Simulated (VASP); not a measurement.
## A VASP 6.6.1 single-point calculation on RbCl

INCAR

```
ISMEAR = -1
EDIFF = 1E-7
LWAVE = .FALSE.
MAGMOM = 1 1
IBRION = -1
GGA = PE
NBANDS = 20
NELM = 97
PREC = Accurate
IVDW = 20
ISPIN = 2
SIGMA = 0.02
ISIF = 2
LASPH = .TRUE.
ENCUT = 520
LCHARG = .FALSE.
NSW = 0
LREAL = .FALSE.
```

KPOINTS

```
KPOINTS created by Atomic Simulation Environment
0
Gamma
6 6 6
0 0 0
```

POSCAR

```
Rb Cl
 1.0000000000000000
     0.0000000000000000    3.3058128186000002    3.4711034595000001
     3.3058128186000002    0.0000000000000000    3.4711034595000001
     3.3058128186000002    3.3058128186000002    0.0000000000000000
 Rb  Cl
   1   1
Cartesian
  0.0000000000000000  0.0000000000000000  0.0000000000000000
  3.3058128185999998  3.3058128185999998  3.4711034594999997
```

The recommended PBE PAW datasets give the neutral cell 16 valence electrons.

Command

```
mpirun -np 1 vasp_std
```

Predict the outcome of this run.

It converged. Results: pressure -4.7 GPa; magnetic moment of the cell 0.00 μB.

OSZICAR

```
N       E                     dE             d eps       ncg     rms          rms(c)
DAV:   1     0.758043558798E+02    0.75804E+02   -0.66817E+03  2400   0.688E+02
DAV:   2    -0.110909050914E+01   -0.76913E+02   -0.71111E+02  3116   0.140E+02
DAV:   3    -0.648324992524E+01   -0.53742E+01   -0.53416E+01  3056   0.348E+01
DAV:   4    -0.665009917211E+01   -0.16685E+00   -0.16677E+00  3532   0.561E+00
DAV:   5    -0.665101967978E+01   -0.92051E-03   -0.92050E-03  2996   0.447E-01    0.556E+00
DAV:   6    -0.665043714225E+01    0.58254E-03   -0.44166E-01  2964   0.304E+00    0.254E+00
DAV:   7    -0.664385278622E+01    0.65844E-02   -0.11106E-01  2644   0.158E+00    0.173E+00
DAV:   8    -0.665750500775E+01   -0.13652E-01   -0.21642E-02  2636   0.760E-01    0.875E-01
DAV:   9    -0.666494005706E+01   -0.74350E-02   -0.58964E-03  2712   0.442E-01    0.413E-01
DAV:  10    -0.666608750253E+01   -0.11474E-02   -0.10150E-03  2688   0.204E-01    0.134E-01
DAV:  11    -0.666659974131E+01   -0.51224E-03   -0.23324E-04  2712   0.882E-02    0.849E-02
DAV:  12    -0.666690958492E+01   -0.30984E-03   -0.23939E-04  2652   0.772E-02    0.186E-02
DAV:  13    -0.666692865865E+01   -0.19074E-04   -0.19347E-05  2820   0.281E-02    0.562E-03
DAV:  14    -0.666693138663E+01   -0.27280E-05   -0.27782E-06  2716   0.101E-02    0.312E-03
DAV:  15    -0.666693288441E+01   -0.14978E-05   -0.17516E-06  2648   0.724E-03    0.121E-03
DAV:  16    -0.666693310453E+01   -0.22012E-06   -0.19713E-07  2764   0.255E-03    0.841E-04
DAV:  17    -0.666693314244E+01   -0.37909E-07   -0.31486E-08  2360   0.982E-04
   1 F= -.82065942E+01 E0= -.82065942E+01  d E =-.919317E-13  mag=     0.0000
```

On sound settings PBE gives a gap of 4.78 eV on its mesh and a pressure of 0.0 GPa for the intended cell.

Timing: the VASP run behind this (2 atoms in its input) took 85 s of wall time on one MPI rank of Intel Xeon Platinum 8488C. The host was shared with other jobs, which can slow a run.
